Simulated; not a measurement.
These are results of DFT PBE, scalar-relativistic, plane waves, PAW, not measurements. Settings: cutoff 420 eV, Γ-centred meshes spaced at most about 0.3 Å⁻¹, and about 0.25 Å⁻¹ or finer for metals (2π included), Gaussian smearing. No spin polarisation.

Temperature and zero-point effects are left out.

Two forms of Li2ZrO2 were relaxed alike.

A.

```
CELL_PARAMETERS angstrom
4.07939 0.00000 0.00000
-2.03969 3.53285 0.00000
0.00000 0.00000 3.75261
ATOMIC_POSITIONS crystal
Li 0.33333 0.66667 0.50000
Li 0.66667 0.33333 0.50000
Zr 0.00000 0.00000 0.00000
O 0.33333 0.66667 0.00000
O 0.66667 0.33333 0.00000
```

B.

```
CELL_PARAMETERS angstrom
-1.49108 1.49108 5.09867
1.49108 -1.49108 5.09867
1.49108 1.49108 -5.09867
ATOMIC_POSITIONS crystal
Li 0.75000 0.25000 0.50000
Li 0.25000 0.75000 0.50000
Zr 0.00000 0.00000 0.00000
O 0.62614 0.62614 0.00000
O 0.37386 0.37386 0.00000
```

Question: Which is lower in energy, and by how much?

Answer: B is lower, by 194 meV/atom. A has space group P6/mmm (No. 191), 10.8 Å³/atom and no gap on its mesh; B has space group I4/mmm (No. 139), 9.1 Å³/atom and no gap. Counting O atoms around Li and Zr (those within 1.25 times the shortest such distance or 1.15 times the sum of covalent radii, 1.27 where that leaves under three), A has Li 2, Zr 6 and B has Li 4, Zr 8. The denser one is the lower, and pressure would at first widen the difference. In A, around Li lie 2 O at 1.88 Å, 3 Li at 2.36 Å, 6 O at 3.01 Å and 6 Zr at 3.01 Å; around Zr lie 6 O at 2.36 Å and 12 Li at 3.01 Å; O is surrounded by 2 Li at 1.88 Å, 3 O at 2.36 Å and 3 Zr at 2.36 Å. In B, around Li lie 4 O at 1.95 Å, 4 Li at 2.11 Å and 4 Zr at 2.95 Å; around Zr lie 8 O at 2.47 Å, 8 Li at 2.95 Å and 4 Zr at 2.98 Å; O is surrounded by 4 Li at 1.95 Å and 4 Zr at 2.47 Å. Both come from invented guesses. The lowest form computed isn't among them: it has space group P-3m1 (No. 164), 9.7 Å³/atom and lies 281 meV/atom below the best shown.

Cells relaxed within their symmetry can be saddle points. Some structure types and database cells were kept out of the candidates from the start, so a known form may be missing.
